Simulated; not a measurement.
Level of theory: DFT PBE, scalar-relativistic, plane waves, PAW. All cells share a 420 eV cutoff and Γ-centred k meshes spaced at most about 0.3 Å⁻¹ (about 0.25 or finer for metals, 2π included). No spin polarisation.

Each guess is relaxed in cell and atoms at zero pressure, on a coarse mesh first where it starts far from rest and then on a converged one. The steps can't lower the symmetry of the start, but it can rise. Energies are static (0 K, no zero-point motion).

Two unrelaxed guesses for Sn3Te2O:

A.

```cif
data_structure
_symmetry_space_group_name_H-M 'P6mm'
_symmetry_Int_Tables_number 183
_cell_length_a 6.2836
_cell_length_b 6.2836
_cell_length_c 4.4134
_cell_angle_alpha 90.000
_cell_angle_beta 90.000
_cell_angle_gamma 120.000
_cell_volume 150.91
loop_
_atom_site_label
_atom_site_type_symbol
_atom_site_symmetry_multiplicity
_atom_site_Wyckoff_symbol
_atom_site_fract_x
_atom_site_fract_y
_atom_site_fract_z
_atom_site_occupancy
Sn1 Sn 3 c 0.50000 0.50000 0.45952 1
Te1 Te 2 b 0.66667 0.33333 0.96314 1
O1 O 1 a 0.00000 0.00000 0.88881 1
```

B.

```cif
data_structure
_symmetry_space_group_name_H-M 'R-3m:H'
_symmetry_Int_Tables_number 166
_cell_length_a 6.1846
_cell_length_b 6.1846
_cell_length_c 15.2826
_cell_angle_alpha 90.000
_cell_angle_beta 90.000
_cell_angle_gamma 120.000
_cell_volume 506.24
loop_
_atom_site_label
_atom_site_type_symbol
_atom_site_symmetry_multiplicity
_atom_site_Wyckoff_symbol
_atom_site_fract_x
_atom_site_fract_y
_atom_site_fract_z
_atom_site_occupancy
Sn1 Sn 9 d 0.16667 0.83333 0.83333 1
Te1 Te 6 c 0.66667 0.33333 0.71106 1
O1 O 3 a 0.00000 0.00000 0.00000 1
```

Question: Do they relax into the same structure? If not, which is lower?

Answer: No. B ends lower, by 0.39 eV/atom. A: P6mm at 25.2 Å³/atom → P6mm at 32.7 Å³/atom; B: R-3m at 28.1 Å³/atom → R-3m at 25.5 Å³/atom. The shortest distance is 2.95 Å (Sn–Te) in the end of A and 2.75 Å (Sn–O) in the end of B. The end of B holds Te–Te pairs (shortest 2.97 Å); in the end of A the shortest Te–Te distance is 3.69 Å. End of A. Conventional cell: a = 6.388 Å, c = 5.551 Å. Sn is surrounded by 2 Te at 2.95 Å, 4 Sn at 3.19 Å, 2 O at 3.19 Å and 2 Te at 3.74 Å; around Te lie 3 Sn at 2.95 Å, 3 Te at 3.69 Å and 3 Sn at 3.74 Å; O has 6 Sn at 3.19 Å (long contacts). End of B. Conventional cell: a = 6.742 Å, c = 11.650 Å. Sn is surrounded by 2 O at 2.75 Å, 2 Te at 3.09 Å, 4 Sn at 3.37 Å and 4 Te at 3.68 Å; Te is surrounded by 1 Te at 2.97 Å and 3 Sn at 3.09 Å; around O lie 6 Sn at 2.75 Å.

Ends held by symmetry can be saddle points. Weakly bound directions are ill-defined at this level, which has no dispersion term (P6mm), and this can change margins and order among such cells. These runs have no spin–orbit coupling, which can matter for Te.
